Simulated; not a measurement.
Structure: Ga₂AsP, ordered on the zincblende lattice (P-4m2) with 8 atoms a cell, at its r2SCAN minimum. Space group P-4m2 (No. 115), tetragonal; a = 3.932 Å, c = 11.104 Å in the conventional setting, 21.46 Å³ an atom. P has 4 Ga at 2.38 Å; Ga has 4 P at 2.38 Å; Ga has 2 P at 2.38 Å and 2 As at 2.44 Å; As has 4 Ga at 2.43–2.44 Å; Ga has 4 As at 2.43 Å.

The questions ask for values computed with an electronic-structure code on this geometry. Non-magnetic throughout. Whether this structure exists isn't addressed.

Given (6×6×2 mesh): With PBE the gap is 1.08 eV and direct, at Γ.

(1) How does the gap change from PBE to PBE+SOC (6×6×2)?

(2) Estimate the gap with r2SCAN on 6×6×2.

(3) Estimate the gap with HSE06 on 4×4×2.

(4) How does the gap change from PBE to PBE0 (4×4×2)?

(5) How do the levels compare, in gap and in cost?

Answers

(1) The PBE+SOC gap is direct at Γ: 1.01 eV. The gap differs by -0.07 eV from PBE's.

(2) With r2SCAN the gap is 1.59 eV and direct, at Γ. The gap differs by +0.51 eV from PBE's.

(3) The HSE06 gap is direct at Γ: 2.02 eV. The gap differs by +0.94 eV from PBE's.

(4) PBE0 gives a direct gap of 2.66 eV at Γ. The gap differs by +1.58 eV from PBE's.

(5) r2SCAN covers 54 % of the step from PBE to HSE06, while HSE06 needs about 9 times r2SCAN's cost (on a coarser mesh). Spin-orbit coupling moves the least or the direct gap by up to 0.08 eV, so it is at the margin where a tenth of an eV counts. Among these functionals the gap stays direct.

Only the levels marked +SOC include spin-orbit coupling.

The meshes of the hybrids are coarse, so their gaps aren't converged to the digits shown.

Timing: 7 timed runs behind this (inputs of 8 atoms) took 12 s to 1.7 min of wall time each (median 40 s), on 4 threads of Arm Neoverse V2. Among them: r2SCAN single point, 12 s; PBE band structure, 16 s; PBE relaxation, 33 s; r2SCAN relaxation, 40 s; PBE0 single point, 1.7 min; HSE06 single point, 1.7 min. This isn't a like-for-like benchmark. The hosts were shared, and the program was a development build.
